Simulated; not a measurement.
## Settings compared: LaSi₂Ru₃

input.yaml:

```yaml
crystal:
  lattice:
    - [3.029477, 5.247206, 0.0]
    - [-3.029477, 5.247206, 0.0]
    - [0.0, 0.0, 3.249459]
  atoms:
    - { symbol: Si, position: [0.3333, 0.3334, 0.0] }
    - { symbol: Si, position: [0.6666, 0.6667, 0.0] }
    - { symbol: Ru, position: [0.5, 0.5, 0.5] }
    - { symbol: Ru, position: [0.5, 0.0, 0.5] }
    - { symbol: Ru, position: [0.0, 0.5, 0.5] }
    - { symbol: La, position: [0.0, 0.0, 0.0] }
  symmetry: { tolerance: 0.0003 }
kpoints:
  mp_grid: { grid: [4, 4, 6], shift: [0, 0, 0] }
magnetization:
  spin_polarized: false
scf:
  occupations: { method: fermi_dirac, width: 0.0267 }
hamiltonian:
  pseudopotentials: { kind: paw }
  xc: pbe
basis:
  ecutwfc: 420
output:
  forces: true
  stress: true
  eigenvalues: true
relax:
  max_steps: 40
  cell: {}
```

Launch command:

```bash
dft run input.yaml --threads 1 --pin off --max-ram 2560MiB --backend cpu --events-out ev --progress --plain --runs-dir out
```

Origin of the cell: a known structure type with other elements, at an estimated volume, so it need not be a known compound.

Output of this run (shortened):

```
SCF iter   1: F=—  HF=-25161.420144 eV  Δρ=3.67e-3  dr2=5.46e-3  defer=1
SCF iter   2: F=—  HF=-25161.421241 eV  Δρ=1.98e-3  dr2=1.98e-3  defer=28
SCF iter   3: F=—  HF=-25161.421075 eV  Δρ=4.22e-4  dr2=2.21e-4  defer=28
SCF iter   4: F=—  HF=-25161.421049 eV  Δρ=1.52e-4  dr2=2.01e-5  defer=28
SCF iter   5: F=—  HF=-25161.421027 eV  Δρ=2.51e-5  dr2=8.43e-7  defer=28
SCF iter   6: F=-25161.421027 eV  HF=-25161.421027 eV  Δρ=7.03e-6  dr2=5.57e-8
relax step   1: F+E_penalty+E_count = -25161.421027 eV  Δ(F+E_penalty+E_count) = +0.000e0 eV  max|allowed force component| = 1.850e-17 eV/Å  Δτ_max = 0.0000 Å  P = -2.289 GPa  Ω = 103.309 Å³ […]
relax step   2: F+E_penalty+E_count = -25161.455497 eV  Δ(F+E_penalty+E_count) = -3.447e-2 eV  max|allowed force component| = 3.701e-17 eV/Å  Δτ_max = 0.0000 Å  P = +2.757 GPa  Ω = 99.961 Å³ […]
relax step   3: F+E_penalty+E_count = -25161.472060 eV  Δ(F+E_penalty+E_count) = -1.656e-2 eV  max|allowed force component| = 7.401e-17 eV/Å  Δτ_max = 0.0000 Å  P = +0.397 GPa  Ω = 101.300 Å³ […]
relax step   4: F+E_penalty+E_count = -25161.473934 eV  Δ(F+E_penalty+E_count) = -1.874e-3 eV  max|allowed force component| = 1.793e-17 eV/Å  Δτ_max = 0.0000 Å  P = -0.448 GPa  Ω = 101.828 Å³ […]
relax step   5: F+E_penalty+E_count = -25161.474420 eV  Δ(F+E_penalty+E_count) = -4.854e-4 eV  max|allowed force component| = 1.532e-17 eV/Å  Δτ_max = 0.0000 Å  P = -0.083 GPa  Ω = 101.615 Å³ […]
relax step   6: F+E_penalty+E_count = -25161.474448 eV  Δ(F+E_penalty+E_count) = -2.872e-5 eV  max|allowed force component| = 1.696e-17 eV/Å  Δτ_max = 0.0000 Å  P = -0.004 GPa  Ω = 101.569 Å³ […]
relax step   7: F+E_penalty+E_count = -25161.474055 eV  Δ(F+E_penalty+E_count) = +3.937e-4 eV  max|allowed force component| = 3.547e-17 eV/Å  Δτ_max = 0.0000 Å  P = -0.002 GPa  Ω = 101.569 Å³  stress off target by 4.24e-3 GPa […]
SCF 7 converged in 9 iterations: F = -25161.474055 eV  dr2 = 6.04e-16
basis re-selected at this cell: Δ(F+E_penalty+E_count) = +3.937e-4 eV, ΔP = +0.002 GPa vs the last step (what re-selecting the basis moved, of the pressure what is left beyond the Pulay corre […]
SCF converged after 9 iterations
Free energy (F): -25161.474055 eV
Harris-Foulkes:  -25161.474055 eV  (|F-HF|=3.64e-12)
Internal energy: -25161.470044 eV  (E = F + TS)
E sigma→0 (E₀):  -25161.472049 eV
Entropy (-TS):   -0.004011 eV (-0.669 meV/atom)
Fermi energy:    15.922744 eV
--- Per-component energies (eV) ---
  E_band       = -396.725901
  E_kinetic    = 1829.431947
  E_local      = -5938.632119  (includes V_loc(G=0)·N_el)
  E_nonlocal   = 1180.747591
  E_hartree    = 2117.091390
  E_xc         = -825.806308
  E_vxc        = -964.562206  (∫ρ·V_xc dr)
  E_paw        = -16827.288133  (= ΣΔE_a)
  E_vpaw       = -737.893396  (= ΣTr[D̂ρ^β])
  E_aug_tail   = -0.000495  (compensation charges beyond the density's cutoff)
  E_ewald      = -6697.013917
  E_smearing   = -0.004011  (= −TS)
  Σ components = -25161.474055   (vs F -25161.474055, Δ=0.00e0)
--- Forces (eV/Å), atoms counted from 1 ---
  atom   1  Si     0.000000    -0.000000     0.000000
  atom   2  Si     0.000000     0.000000    -0.000000
  atom   3  Ru     0.000000     0.000000     0.000000
  atom   4  Ru     0.000000    -0.000000     0.000000
  atom   5  Ru     0.000000    -0.000000     0.000000
  atom   6  La     0.000000     0.000000     0.000000
  max |Σ_I F_I| component: 1.85e-17 eV/Å
--- Stress (GPa, compression-positive) ---
       -0.004239       0.000000       0.000000
        0.000000      -0.004239      -0.000000
        0.000000      -0.000000       0.003034
  P = ⅓ Tr σ = -0.0018 GPa (-0.018 kbar)
--- Relaxed structure (6 steps of the walk, 6 accepted, 1 SCFs on fresh bases) ---
  F+E_penalty+E_count = -25161.474055 eV   max|allowed force component| = 3.547e-17 eV/Å   (the final SCF, on the basis selected at the relaxed cell)
  cell:  # Å, volume = 101.5690 Å³
    - [2.976222, 5.154967, 1.049e-19]
    - [-2.976222, 5.154967, 1.049e-19]
    - [0.0, 0.0, 3.310092]
  atoms:
    - { symbol: Si, position: [0.333333, 0.333333, 0.0] }
    - { symbol: Si, position: [0.666667, 0.666667, 0.0] }
    - { symbol: Ru, position: [0.500000, 0.500000, 0.500000] }
    - { symbol: Ru, position: [0.500000, -2.775e-17, 0.500000] }
    - { symbol: Ru, position: [-2.775e-17, 0.500000, 0.500000] }
    - { symbol: La, position: [2.313e-17, 6.511e-18, 0.0] }
```

The same input was run again with these changes:

1. `scf.mixing.algorithm` default → msr1; `scf.mixing.beta` default → 0.05
2. `relax.f_tol` default → 0.1; `relax.max_displacement` default → 0.3; `magnetization` { spin_polarized: false } → { spin_polarized: true } (starts: small); typed moments: Si1 0.2, Si2 0.2, Ru3 0.2, Ru4 0.2, Ru5 0.2, La6 0.2
3. `hamiltonian.hubbard` default → { sites: [{ species: La, l: f, u_eff: 8.0 }], double_counting: fll }
4. `hamiltonian.hubbard` default → { sites: [{ species: La, l: f, u_eff: 1.0 }], double_counting: amf }

| run | end | SCF iterations | volume (Å³/atom) | max force component (eV/Å) | moment (μB) | ΔE(σ→0) (meV/atom) |
| --- | --- | --- | --- | --- | --- | --- |
| base | converged | 45 | 16.93 | 0.000 | – | 0 |
| 1 | converged | 47 | 16.93 | 0.000 | – | 0.00 |
| 2 | converged | 62 | 16.93 | 0.000 | 0.00 | 0.00 |
| 3 | converged | 34 | 17.06 | 0.000 | – | – |
| 4 | converged | 43 | 16.93 | 0.000 | – | – |

Energies are compared only where functional, datasets, charge and starting cell are the same.

Caveats of the base run: no moments, though an odd count or open d shells may carry them; no spin-orbit coupling, though heavy elements are present; the k mesh is coarse if the cell is a metal; the relaxation held the start's symmetry, so the end may be a saddle point.

Run 2: a starting moment was lost.

The base run ran for 67 s on 1 thread of Arm Neoverse N1 (shared host), peak memory 0.41 GiB, from the program's own first density.
